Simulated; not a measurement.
Level of theory: DFT PBE, scalar-relativistic, plane waves, PAW. Settings: cutoff 420 eV, Γ-centred meshes spaced at most about 0.3 Å⁻¹, and about 0.25 Å⁻¹ or finer for metals (2π included), Gaussian smearing. No spin polarisation.

Each guess is relaxed in cell and atoms at zero pressure, on a coarse mesh first where it starts far from rest and then on a converged one. The steps can't lower the symmetry of the start, but it can rise. Energies are static (0 K, no zero-point motion).

Two unrelaxed guesses for CaBe2O3:

A.

```
Ca Be O
1.0
     5.14944    0.00000    0.00000
    -2.57472    4.45955    0.00000
     0.00000    0.00000    2.84483
Ca Be O
1 2 3
Direct
  0.00000 0.00000 0.00000
  0.33333 0.66667 0.00000
  0.66667 0.33333 0.00000
  0.50000 0.00000 0.50000
  0.50000 0.50000 0.50000
  0.00000 0.50000 0.50000
```

B.

```
Ca Be O
1.0
     3.04715    0.00000    0.00000
     0.00000    3.04715    0.00000
     0.00000    0.00000    4.31185
Ca Be O
1 2 3
Direct
  0.00000 0.00000 0.00000
  0.00000 0.50000 0.50000
  0.50000 0.00000 0.50000
  0.00000 0.50000 0.00000
  0.50000 0.00000 0.00000
  0.00000 0.00000 0.50000
```

Task: Do they relax into the same structure? If not, which is lower?

Result: No. A ends lower, by 0.46 eV/atom. A: P6/mmm at 10.9 Å³/atom → P6/mmm at 8.5 Å³/atom; B: P4/mmm at 6.7 Å³/atom → P4/mmm at 13.5 Å³/atom. Counting O atoms around Be and Ca (those within 1.25 times the shortest such distance or 1.15 times the sum of covalent radii; a plus sign parts nearer from farther groups), the end of A has Ca 12, Be 6 and the end of B has Ca 2+4, Be 2+2. End of A. Conventional cell: a = 4.877 Å, c = 2.488 Å. Around Ca lie 2 Ca at 2.49 Å, 12 O at 2.74 Å and 6 Be at 2.82 Å; Be is surrounded by 6 O at 1.88 Å, 2 Be at 2.49 Å, 3 Be at 2.82 Å and 3 Ca at 2.82 Å; around O lie 4 Be at 1.88 Å, 6 O at 2.44–2.49 Å and 4 Ca at 2.74 Å. End of B. Conventional cell: a = 4.630 Å, c = 3.771 Å. Ca is surrounded by 2 O at 1.89 Å, 4 O at 2.31 Å and 8 Be at 2.99 Å; Be has 2 O at 1.89 Å, 2 O at 2.31 Å and 4 Ca at 2.99 Å; O on a site of symmetry mmm has 2 Be at 1.89 Å and 2 Ca at 2.31 Å; 1 more site not described.

Ends held by symmetry can be saddle points. Neither end is the lowest form computed: that has space group P4mm (No. 99) and lies 0.59 eV/atom below the better end. Some types were kept out of the candidates beforehand, so the set may lack a known form.
